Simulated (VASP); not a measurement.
# Cr: relaxation of the cell

Cr, Im-3m (no. 229), 1 atom in the cell. TPSS; PAW potentials Cr_sv_GW (PBE set).

What the run is for: choice of potentials; Relaxation passes: 2.

## Input

INCAR.step1:
```
SYSTEM = Cr
METAGGA = TPSS ; ISPIN = 2
MAGMOM = 3 ; LORBIT = 11
ISMEAR = 1 ; SIGMA = 0.1
LWAVE = .False. ; LCHARG = .False.
NSW = 60 ; PREC = Accurate
LASPH = .True. ; LREAL = .False.
ALGO = Normal ; EDIFF = 1E-7
NELM = 200 ; GGA_COMPAT = .False.
IBRION = 2 ; ISIF = 3
EDIFFG = -0.005 ; NELMIN = 4
ENCUT = 640 ; LMAXMIX = 4
LMIXTAU = .True. ; KPAR = 4
```

INCAR.step3, as INCAR.step1 but for:
```
- NSW = 60
- IBRION = 2
- ISIF = 3
- EDIFFG = -0.005
- NELMIN = 4
+ ISIF = 2
```

KPOINTS:
```
k-points
0
Gamma
  15 15 15
```

POSCAR.step1:
```
Cr
1.0
   -1.4844496776      1.4844496776      1.4844496776
    1.4844496776     -1.4844496776      1.4844496776
    1.4844496776      1.4844496776     -1.4844496776
Cr
1
Direct
    0.0000000000      0.0000000000      0.0000000000
```

Commands (each step's output is kept before the next begins):
```
cat potpaw_PBE.64/Cr_sv_GW/POTCAR > POTCAR
cp INCAR.step1 INCAR
cp POSCAR.step1 POSCAR
mpirun -np 4 vasp_std > vasp.out
cp CONTCAR POSCAR
mpirun -np 4 vasp_std > vasp.out
cp CONTCAR POSCAR
cp INCAR.step3 INCAR
mpirun -np 4 vasp_std > vasp.out
```

## Result

- Volume (A^3): 11.286
- Pressure left (GPa): -0.01
- Ionic steps: 10
- SCF steps in all: 160

Ionic steps (each pass sets up its plane waves anew for its first cell):

| Pass | Step | Energy (eV) | Volume (A^3/atom) | Pressure (GPa) | SCF steps |
|---|---|---|---|---|---|
| 1 | 1 | -18.58005 | 13.0845 | -29.72 | 30 |
| 1 | 2 | -18.17305 | 9.0056 | 100.97 | 13 |
| 1 | 3 | -18.76599 | 11.4110 | -2.52 | 14 |
| 1 | 4 | -18.76678 | 11.3317 | -0.66 | 12 |
| 1 | 5 | -18.76684 | 11.2983 | 0.14 | 9 |
| 1 | 6 | -18.76684 | 11.3121 | -0.20 | 9 |
| 1 | 7 | -18.76684 | 11.3039 | 0.00 | 9 |
| 2 | 8 | -18.76252 | 11.3039 | -0.45 | 21 |
| 2 | 9 | -18.76246 | 11.2525 | 0.83 | 9 |
| 2 | 10 | -18.76255 | 11.2855 | 0.01 | 11 |

The volume after each pass is 11.3039, 11.2855 A^3/atom.

VASP 6.6.1 took 526 s on 4 cores (AMD EPYC 9R45 (Zen 5)), a shared host.
